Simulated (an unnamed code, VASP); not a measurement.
# Two plane-wave programs on Cu2O

```
Cu O
1.0
    -1.82808    1.82808    2.58317
     1.82808   -1.82808    2.58317
     1.82808    1.82808   -2.58317
Cu O
2 1
Direct
  0.75000 0.25000 0.50000
  0.25000 0.75000 0.50000
  0.00000 0.00000 0.00000
```

Change from the starting cell: species swapped into the HfH2 type (I4/mmm, No. 139).

Alike in both runs: functional PBE; k mesh 18 × 18 × 18; occupations gaussian, width 0.1 eV; no spin polarisation.

The unnamed code relaxed the structure, and its values are those at the end. VASP's run is a single point on that final structure, the one shown.

|  | VASP | unnamed code |
| --- | --- | --- |
| version | VASP 6.6.1 | unnamed code |
| potentials or method | VASP PAW PBE potentials, release 64 (Cu, O) | scalar-relativistic, plane waves, PAW |
| plane-wave cutoff (eV) | 520 | 420 |
| valence electrons in the cell | 28 | 44 |

VASP gave:

| Quantity | Value |
| --- | --- |
| gap on the k mesh at the Fermi level (eV) | none |
| pressure (GPa) | 0.2 |

Q: Which values does the unnamed code return?

A: gap on the k mesh at the Fermi level (eV): none; pressure (GPa): 0.0.

A gap of «none» marks a metal or a gap that the smearing closes. The functional is the same, so the differences come from potentials, cutoffs and numerics. The two sets of potentials don't hold the same shells in valence.

Caveats: the run has no spin polarisation; semilocal functionals often make such compounds metallic where correlation or magnetic order opens a gap, which also shifts bond lengths.

How long it took:

|  | unnamed code | VASP |
| --- | --- | --- |
| wall time | 217 s | not given |
| run on | 1 thread | 1 core |
| processor | Arm Neoverse N1 | Intel Xeon Platinum 8488C (Sapphire Rapids) |
| launch command | `dft run input.yaml --threads 1 --pin off --max-ram 2048MiB --backend cpu --events-out ev --progress --plain --runs-dir out` | `mpirun -np 1 vasp_std > vasp.out` |

Each time is that of a single run on a host shared with other jobs, which can slow it. The unnamed code's time covers its whole relaxation, of 5 steps. The unnamed code was a development build. These times show the scale of the cost.
